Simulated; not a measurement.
Bi-209 nuclear quadrupole resonance in Bi4Se3 at a changed volume

Cell: a COD entry, relaxed with PBE at fixed cell and then changed (volume scaled by 1.04, ions relaxed).

Space group R-3m:H (No. 166); a = 4.3262, c = 40.5264 Å, γ = 120.00°.

```
site  Wyckoff  site symmetry       x       y       z
 Bi1       6c             3m  0.0000  0.0000  0.1452
 Bi3       6c             3m  0.0000  0.0000  0.2877
 Se5       6c             3m  0.0000  0.0000  0.4163
 Se7       3a            -3m  0.0000  0.0000  0.0000
```

One atom of each set is listed; the run and its k-mesh use a cell of 7 atoms with edges of 13.74, 13.74, 13.74 Å.

Method: Kohn–Sham DFT, PBE, plane waves and PAW, scalar-relativistic, 420 eV cutoff, Γ-centred 13×13×13 k-points, Fermi–Dirac smearing 0.05 eV.

Bi-209: I = 9/2, Q = -516.0 mb (year-2017 value). Static lattice, zero field.

Sites with a gradient: Bi1 (2 atoms; 3 Bi at 3.05 Å, 3 Se at 3.55 Å); Bi3 (2 atoms; 6 Se at 2.92–3.11 Å).

Q: The simulated spectrum has lines at 2.82, 3.29, 5.64, 6.58, 8.46, 9.87, 11.3, 13.2 MHz. Sort them into the sets that belong together, and say which site each set most likely comes from.

A: For I = 9/2 and η = 0 the lines are |C_Q|/24 times 1, 2, 3 and 4; η shifts the lowest up most. Bi1: 3.29, 6.58, 9.87, 13.2 MHz (|C_Q| = 78.9 MHz, η = 0.00). Bi3: 2.82, 5.64, 8.46, 11.3 MHz (|C_Q| = 67.7 MHz, η = 0.00).

The sites follow from the calculation. An axis of threefold or higher order runs through Bi3 and Bi1, so V_zz lies along it and η is zero.

With no gap above 0.1 eV, as in a metal, the gradients can converge slowly in k. Spin–orbit coupling is left out, which by the program's warning shifts gradients at and beside heavy atoms such as Bi by some per cent, and by up to a factor of two. Newer work puts Q(²⁰⁹Bi) near −420 mb, which would lower these couplings by about a fifth.

The relaxation (4 steps) took 4.5 min of wall time (4.3 min of CPU time) and 2.6 GiB at its peak, on 1 thread of Intel Xeon 6975P-C (Granite Rapids) (x86_64; 16 cores open to the job, memory cap 3.0 GiB, no GPU), a shared host with a load of 0.1 a core.
